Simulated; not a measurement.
A sheet of Si under strain

A free-standing layer, 2 atoms in a cell of 3.847 × 3.847 Å at 120° (honeycomb type), 0.47 Å between its outer nuclei, built from a prototype, its stability not tested in these runs. The program: PBE+D3(BJ), PAW, 420 eV, 15×15×1 mesh. It is strained by x per cent equally along both axes, atoms relaxed; y is the tensile stress along x per length. The small cell can't ripple, as a free sheet would under compression.

```tsv
x (%)	y (N/m)	vacuum level over E_F (eV)
-4.0	-3.82	4.51
-2.0	-1.86	4.55
0.0	-0.01	4.59
2.0	?	?
4.0	3.25	4.64
7.0	5.03	4.67
```

Problem. Fit y = c1 x + c2 x² to the other rows, give the stiffness, and predict the missing row.

Solution. Least squares on the rows shown. y = 0.8764 x − 0.02174 x². The stiffness C11 + C12 is 100 c1 = 88 N/m, and the parabola would peak at x = 20 %, far outside the rows, so that is no strength. At x = 2.0 the fit asked for gives 1.67 N/m. The run gave 1.71 N/m, so the fit is 0.04 N/m too low, within the rms miss on the fitted rows (0.05 N/m).

In the withheld run the vacuum level lies 4.62 eV over E_F.

Wall-clock times with 2 atoms in the input, where recorded: PBE+D3(BJ) relaxation (5 runs), 25 to 27 s each on one thread (processor not recorded); PBE+D3(BJ) cell relaxation, 78 s on one thread of AMD EPYC 7571. This isn't a like-for-like benchmark. Some hosts were shared, and the program was a development build.
